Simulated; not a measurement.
An input:

```yaml
crystal:
  lattice:
    - [-3.0602152727, 3.0605797371, 1.2639438609]
    - [3.0605797371, -3.0602152727, 1.2639438609]
    - [1.5933357371, 1.5933357371, -1.2632763436]
  atoms:
    - { symbol: Ni, position: [2.38181e-05, 0.9999761819, 0.0] }
    - { symbol: Ni, position: [0.7499761819, 0.2500238181, 0.5] }
hamiltonian:
  xc: pbe
  pseudopotentials:
    kind: paw
    paw:
      Ni: "pseudopotentials/Ni.paw"
basis:
  ecutwfc: 420
  fft_grid_basis: typed
kpoints:
  mp_grid: { grid: [17, 17, 16], shift: [0, 0, 0] }
magnetization:
  spin_polarized: false
scf:
  occupations: { method: fermi_dirac, width: 0.1 }
  lower_state_search: "off"
output:
  stress: true
```

Output

```
Engine: dft, x86_64-unknown-linux-gnu
Pseudopotentials: kind: paw
Pseudopotential: Ni, paw, valence charge 18, recommended cutoff 420 eV (normal) 
Functional definition: PBE
  parameter kappa = 0.804
  parameter beta = 0.06672455060314922
  exchange = pbe_x(kappa = kappa, mu = beta*pi^2/3)
  correlation = pbe_c(beta = beta)
Crystal: 2 atoms, lattice volume = 24.656 Å³
Basis set: ecut = 420 eV, 497 PW (Γ)
Bands: 22, of which v1, the nominal top of the filled ones, is band 18 counted from 1 (17 counted from 0)
Symmetry: 4 space group operations
Space group: C2/c (ITA 15), of the structure as read, at distance tolerance 2.9e-5 Å
k-points: 1233 of 4624
Non-local potential: Ni, projectors of the file, l = 0: 3, l = 1: 2, l = 2: 3, l = 3: 1
PAW form: soft (Blöchl's): semilocal exchange-correlation on the pseudo side does not see the compensation charge
PAW one-centre angular grid: Ni, 590 points (default); XC on 64 Gauss nodes
Initial density: superposition of atomic densities (neutral atoms: chi_scale 0, normalization atom), corrected by the library's trained network
Initial wavefunctions: pseudopotential atomic-orbital guess
Functional: x = pbe(κ = 0.804, μ = 0.2195149727645171), c = pbe(β = 0.06672455060314922)
SCF iter   1: F=—  HF=-11679.117501 eV  |F-HF|=—  |Δ(HF+E_count)|=         —  Δρ=3.22e-3  dr2=9.72e-4  ethr=1.77e-3  ⟨swp⟩=4.3  Hψ=98106  notcnv=0
SCF iter   2: F=—  HF=-11679.117647 eV  |F-HF|=—  |Δ(HF+E_count)|=   1.46e-4  Δρ=1.48e-3  dr2=2.47e-4  ethr=2.70e-6  ⟨swp⟩=2.1  Hψ=58683  notcnv=0
SCF iter   3: F=—  HF=-11679.117727 eV  |F-HF|=—  |Δ(HF+E_count)|=   8.01e-5  Δρ=4.66e-4  dr2=1.15e-5  ethr=6.86e-7  ⟨swp⟩=2.3  Hψ=37799  notcnv=0
SCF iter   4: F=—  HF=-11679.117729 eV  |F-HF|=—  |Δ(HF+E_count)|=   1.76e-6  Δρ=1.07e-4  dr2=7.85e-7  ethr=3.19e-8  ⟨swp⟩=2.4  Hψ=48658  notcnv=0
iter 5 did not close the SCF: its close was put off for the readings that it lacked (scf_convergence_deferred on its scf_iter line)
SCF iter   5: F=-11679.117730 eV  HF=-11679.117730 eV  |F-HF|=2.04e-8  |Δ(HF+E_count)|=   1.01e-6  Δρ=1.96e-5  dr2=1.94e-8  ethr=2.18e-9  ⟨swp⟩=2.0  Hψ=37235  notcnv=0
SCF iter   6: F=-11679.117730 eV  HF=-11679.117730 eV  |F-HF|=4.97e-9  |Δ(HF+E_count)|=   2.72e-8  Δρ=1.09e-5  dr2=5.45e-9  ethr=5.38e-11  ⟨swp⟩=2.8  Hψ=106000  notcnv=0
SCF 1 converged in 6 iterations: F = -11679.117730 eV  dr2 = 5.45e-9
SCF converged after 6 iterations
Free energy (F): -11679.117730 eV
Harris-Foulkes:  -11679.117730 eV  (|F-HF|=4.97e-9)
Internal energy: -11678.929154 eV  (E = F + TS)
E sigma→0 (E₀):  -11679.023442 eV
Entropy (-TS):   -0.188576 eV (-94.288 meV/atom)
Fermi energy:    15.330849 eV
--- Per-component energies (eV) ---
  E_band       = -654.053469
  E_kinetic    = 560.891215
  E_local      = -7300.554702  (includes V_loc(G=0)·N_el)
  E_nonlocal   = 1275.338341
  E_hartree    = 3041.342364
  E_xc         = -167.154430
  E_vxc        = -215.370596  (∫ρ·V_xc dr)
  E_paw        = -3262.903117  (= ΣΔE_a)
  E_vpaw       = -1057.041527  (= ΣTr[D̂ρ^β])
  E_aug_tail   = 0.000908  (compensation charges beyond the density's cutoff)
  E_ewald      = -5825.889732
  E_smearing   = -0.188576  (= −TS)
  E_closure    = 0.000000  (closes the sum)
  Σ components = -11679.117730   (vs F -11679.117730, Δ=0.00e0)
--- Stress (GPa, compression-positive) ---
      -16.895149      -0.220263      -0.016400
       -0.220263     -16.895149      -0.016400
       -0.016400      -0.016400     -16.167856
  P = ⅓ Tr σ = -16.6527 GPa (-166.527 kbar)
```

Command:

```sh
dft run input.yaml --threads 1 --pin off --max-ram 3584MiB --backend cpu --events-out ev --progress --plain --runs-dir out
```

On 1 thread of Intel(R) Xeon(R) Platinum 8259CL CPU @ 2.50GHz (Skylake/Cascade Lake) (shared host) this took about 53 s of wall time and 50 s of CPU time.
